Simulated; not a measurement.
Level of theory: DFT PBE, scalar-relativistic, plane waves, PAW. Settings: cutoff 420 eV, Γ-centred meshes spaced at most about 0.3 Å⁻¹, and about 0.25 Å⁻¹ or finer for metals (2π included), Gaussian smearing. No spin polarisation in the final relaxations.

Temperature and zero-point effects are left out.

Two relaxed structures of Hf₂TiN₃:

A.

```
Hf Ti N
1.0
     5.36247    0.00000    0.00000
    -2.68124    4.64404    0.00000
     0.00000    0.00000    5.35275
Hf Ti N
4 2 6
Cartesian
  0.0000 0.0000 2.6764
  0.8985 1.5563 0.0000
  -1.7827 3.0877 0.0000
  3.5654 0.0000 0.0000
  2.6812 1.5480 2.6764
  0.0000 3.0960 2.6764
  1.8113 0.0000 3.9835
  -0.9057 1.5687 3.9835
  1.7756 3.0754 3.9835
  1.8113 0.0000 1.3693
  -0.9057 1.5687 1.3693
  1.7756 3.0754 1.3693
```

B.

```
Hf Ti N
1.0
    -1.57948    1.57948    6.72400
     1.57948   -1.57948    6.72400
     1.57948    1.57948   -6.72400
Hf Ti N
2 1 3
Direct
  0.84056 0.84056 0.00000
  0.15944 0.15944 0.00000
  0.50000 0.50000 0.00000
  0.00000 0.00000 0.00000
  0.66687 0.66687 0.00000
  0.33313 0.33313 0.00000
```

Question: Which would you expect to be lower, and how large is the difference?

Answer: B is lower, by 69 meV/atom. A has space group P-62m (No. 189), 11.1 Å³/atom and no gap on its mesh; B has Hf and Ti ordered on rock salt sites, space group I4/mmm (No. 139), 11.2 Å³/atom and no gap. In A, Hf on a site of symmetry -62m is surrounded by 6 N at 2.23 Å and 6 Ti at 3.10 Å; Ti is surrounded by 6 N at 2.20 Å, 9 Hf at 3.10–3.22 Å and 3 Ti at 3.10 Å; around N lie 2 Ti at 2.20 Å and 4 Hf at 2.23–2.26 Å; 1 more site not described. In B, Hf is surrounded by 6 N at 2.14–2.34 Å, 4 Ti at 3.10 Å and 8 Hf at 3.16–3.30 Å; Ti is surrounded by 6 N at 2.23–2.24 Å and 8 Hf at 3.10 Å; N on a site of symmetry 4/mmm is surrounded by 2 Hf at 2.14 Å and 4 Ti at 2.23 Å; 1 more site not described. Both come from invented guesses.

These runs have no spin–orbit coupling, which can matter for Hf. Cells relaxed within their symmetry can be saddle points.

Of two of the runs behind this (PBE cell relaxation; inputs of 6 to 12 atoms), the shorter took 9.2 min of wall time and the longer 20 min, on one thread of Intel Xeon at 2.5 GHz (Skylake/Cascade Lake). Launch command: `dft run input.yaml --threads 1 --pin off --max-ram 2560MiB --backend cpu --events-out ev --progress --plain --runs-dir out`. The hosts were shared, so the times are rough. The program was a development build.
